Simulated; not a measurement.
The calculation used DFT PBE, scalar-relativistic, plane waves, PAW. Cutoff 420 eV, Γ-centred meshes of about 0.25 Å⁻¹ or finer for metals and 0.3 Å⁻¹ for insulators (2π included), Gaussian smearing. These runs have no spin polarisation.

Temperature and zero-point effects are left out.

Compare these two cells of Ga2FeN2, each relaxed at this level.

A.

```xyz
5
Lattice="4.4166 0.0000 0.0000 -2.2083 3.8249 0.0000 0.0000 0.0000 4.7874" Properties=species:S:1:pos:R:3 pbc="T T T"
Ga    0.0000    2.5499    2.3937
Ga    2.2083    1.2750    2.3937
Fe    0.0000    0.0000    2.3937
N     0.0000    0.0000    0.5751
N     0.0000    0.0000    4.2123
```

B.

```xyz
5
Lattice="4.6806 0.0000 0.0000 0.0000 4.6806 0.0000 0.0000 0.0000 4.7805" Properties=species:S:1:pos:R:3 pbc="T T T"
Ga    0.0000    2.3403    2.3903
Ga    2.3403    0.0000    2.3903
Fe    0.0000    0.0000    2.3903
N     0.0000    0.0000    4.2053
N     0.0000    0.0000    0.5752
```

Problem. Which form is favoured at zero pressure, and by what margin per atom?

Solution. B is lower, by 10 meV/atom. A has space group P6/mmm (No. 191), 16.2 Å³/atom and no gap on its mesh; B has space group P4/mmm (No. 123), 20.9 Å³/atom and no gap. Counting N atoms around Fe and Ga (those within 1.25 times the shortest such distance or 1.15 times the sum of covalent radii, 1.27 where that leaves under three; a plus sign parts nearer from farther groups; the shortest distance is added where it exceeds 1.18 times the sum of covalent radii), A has Ga 6+6 from 3.1 Å, Fe 2 and B has Ga 4 from 3.0 Å, Fe 2. A and B both hold N–N pairs. The lower one is the more open, so pressure narrows the difference. In A, Ga has 3 Fe at 2.55 Å, 3 Ga at 2.55 Å and 6 N at 3.13 Å; Fe is surrounded by 2 N at 1.82 Å and 6 Ga at 2.55 Å; N has 1 N at 1.15 Å, 1 Fe at 1.82 Å, 1 Fe at 2.97 Å and 6 Ga at 3.13 Å. In B, around Ga lie 2 Fe at 2.34 Å; Fe has 2 N at 1.82 Å and 4 Ga at 2.34 Å; around N lie 1 N at 1.15 Å and 1 Fe at 1.82 Å. Both come from trial cells of a structure search.

The k mesh leaves some 4 meV/atom of noise in the energy of each metallic cell. Trial moments fell under 0.15 μB along the way in P6/mmm and P4/mmm; another start might hold them. With atoms moved at random, B came back. A had no clear such test and can be a saddle point.

Wall times, where recorded: PBE cell relaxation (4 runs, 5 atoms), 95 s to 2.6 min each on one thread; PBE phonon run, 22 min on 3 threads. They ran on Intel Xeon at 2.5 GHz (Skylake/Cascade Lake). Launch command of the longest: `dft run input.yaml --threads 3 --pin off --max-ram 7680MiB --backend cpu --events-out ev --progress --plain --runs-dir out`. Each time covers all that its run computed. The hosts were shared with other jobs. The program was a development build.
